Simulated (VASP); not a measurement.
Te2Os:

```xyz
3
Lattice="0.0000 3.3555 3.3555 3.3555 0.0000 3.3555 3.3555 3.3555 0.0000" Properties=species:S:1:pos:R:3 pbc="T T T"
Os    0.0000    0.0000    0.0000
Te    1.6777    1.6777    1.6777
Te    5.0332    5.0332    5.0332
```

The cell comes from a database or a generator and needn't be the stable form of this composition.

Base run:

* Program: VASP 6.6.1
* Functional: RPBE
* Potentials or basis: VASP PAW PBE potentials, release 64 (Os, Te)
* Cutoff: 520 eV
* k mesh: 7 × 7 × 7
* Occupations: fermi-dirac, width 0.05 eV
* Spin: no spin polarisation

Its results: pressure -6.1 GPa.

Problem. After a change of settings the same cell gave: pressure -9.2 GPa. Which change was it?
A. functional from RPBE to PBE
B. functional from RPBE to LDA; potentials or basis from VASP PAW PBE potentials, release 64 (Os, Te) to VASP PAW LDA potentials, release 64 (Os, Te)
C. functional from RPBE to r2SCAN
D. functional from RPBE to PW91

Solution. C.

Caveats: the PAW data sets were made with another functional, which shifts forces and pressure a little.

Not every run made on this cell is shown here.

Run times: 12 timed runs behind this (inputs of 3 atoms) took 2.3 to 8.5 min of wall time each (median 2.9 min), on one MPI rank of AMD EPYC 7R13 (Zen 3). Among them: LDA band structure, 2.5 min; SCAN band structure, 8.5 min. The times give a sense of scale, and aren't a controlled comparison. The hosts were shared with other jobs.
